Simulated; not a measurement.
TiOSe as a Janus 2H monolayer, relaxed with r2SCAN. In-plane lattice: a = 3.154 Å, b = 3.154 Å, γ = 120.0°; thickness between the outer nuclei 2.67 Å. Ti has 3 O at 2.01 Å and 3 Se at 2.58 Å; O has 3 Ti at 2.01 Å and 1 Se at 2.67 Å; Se has 3 Ti at 2.58 Å and 1 O at 2.67 Å.

The axes x, y and z are those of this cell:
```yaml
crystal:
  lattice:
    - [3.15361, 0.00000, 0.00000]
    - [-1.57680, 2.73111, 0.00000]
    - [0.00000, 0.00000, 30.16612]
  atoms:
    - { symbol: Ti, position: [0.33333, 0.66667, 0.30912] }
    - { symbol: O, position: [0.66667, 0.33333, 0.33723] }
    - { symbol: Se, position: [0.66667, 0.33333, 0.24870] }
```
Two periodic directions, a and b.

Unstrained: With r2SCAN the valence top lies at Γ and the conduction bottom at K, 0.300 eV higher; the smallest vertical gap, at Γ–M (0.70 of the way from Γ), is 1.409 eV. HSE06 gives an indirect gap of 0.908 eV, from Γ to K; the least direct gap is 2.043 eV at Γ–M (0.70 of the way from Γ). Meshes: r2SCAN 12×12×1, HSE06 6×6×1. Strains are changes of length per length. After each strain the atoms were relaxed again with r2SCAN within the symmetry that the strain leaves, so tilts or polar shifts that break it weren't tested; points keep the names that they have in the unstrained zone. Values at 0 K without nuclear motion; spin polarisation is off, and the phase may be a hypothetical one.

Question: Estimate what in-plane biaxial -0.5 % does to the gap.

Answer: r2SCAN: the gap goes from 0.300 to 0.271 eV (-0.029 eV). HSE06: the gap goes from 0.908 to 0.872 eV (-0.036 eV). The r2SCAN energy rises by 0.9 meV an atom.

Question: Estimate what uniaxial +4.0 % along x, other directions held does to the gap.

Answer: r2SCAN: the gap goes from 0.300 to 0.293 eV (-0.007 eV); the edges go from Γ → K to Γ → Γ–K (0.98). HSE06: the gap goes from 0.908 to 0.929 eV (+0.021 eV); the edges go from Γ → K to Γ → Γ–K (0.98). The r2SCAN energy rises by 18.8 meV an atom.

Question: Apply uniaxial -1.0 % along y, other directions held. How far does the gap move, against the unstrained cell?

Answer: r2SCAN: the gap goes from 0.300 to 0.234 eV (-0.066 eV); the edges go from Γ → K to Γ → (0.339, 0.328, 0). The r2SCAN energy rises by 1.3 meV an atom.

Question: Apply in-plane biaxial +3.0 %. How far does the gap move, against the unstrained cell?

Answer: r2SCAN: the gap goes from 0.300 to 0.454 eV (+0.154 eV). HSE06: the gap goes from 0.908 to 1.095 eV (+0.187 eV). The r2SCAN energy rises by 29.0 meV an atom.

The runs are scalar-relativistic, without spin-orbit coupling.

Where an edge lies off the special points, it is a point of the mesh or the k point where a search put PBE's edge or least direct gap, reused for the other functionals, whose own edges may lie a little apart.

Coordinates of k points refer to the reciprocal vectors of the primitive cell of the runs.

The meshes of the hybrids are coarse, so their gaps aren't converged to the digits shown.

Wall times with 3 atoms in the input: r2SCAN single point (5 runs), 21 to 45 s each; HSE06 single point (4 runs), 3.9 to 7.2 min each. They ran on 4 threads of Intel Xeon at 2.5 GHz (Skylake/Cascade Lake). Launch command: `dft run input.yaml --threads 4 --pin off --max-ram 5529MiB --backend cpu --events-out ev --progress --plain --runs-dir out`. This isn't a like-for-like benchmark. The hosts were shared with other jobs. The program was a development build.
